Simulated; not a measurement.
System: HgAsOs (fluorite prototype, strained and with displaced atoms), 3 atoms in the cell.

All numbers below come from PBE, plane waves, PAW datasets (generated hard set).

Cutoff 700 eV; k-mesh 2×2×2 shifted by (0.5, 0.5, 0.5) steps; Fermi–Dirac smearing of 0.15 eV; no spin polarisation; no spin–orbit coupling.

```xyz
3
Lattice="-3.2115 0.0976 3.4980 -0.0745 3.4857 3.5212 -3.2311 3.4822 0.0780" Properties=species:S:1:pos:R:3:forces:R:3 pbc="T T T" pressure_GPa=-11.96
Os   -5.8682    5.3164    6.1463    0.5626   -0.0640    0.5200
Hg   -7.0796    7.1145    7.7154   -0.3212    0.3691    0.2230
As  -10.3428   10.6570   11.2230   -0.2414   -0.3051   -0.7430
```

Forces are in eV/Å.

```
Largest force        : 0.839 eV/Å on As3
Smearing term TS     : 82.1 meV/atom
Gap on the mesh      : none (metallic)
Valence electrons    : 79
Irreducible k-points : 4
CPU time             : roughly 10 core-seconds on a shared host
```

The stress includes the program's correction for the finite plane-wave basis.

The k-mesh is coarse, so these values belong to this mesh and can lie far from the converged ones. The elements were drawn onto a prototype; most such cells aren't known phases. Spin polarisation is left out, and a magnetic state may lie lower.
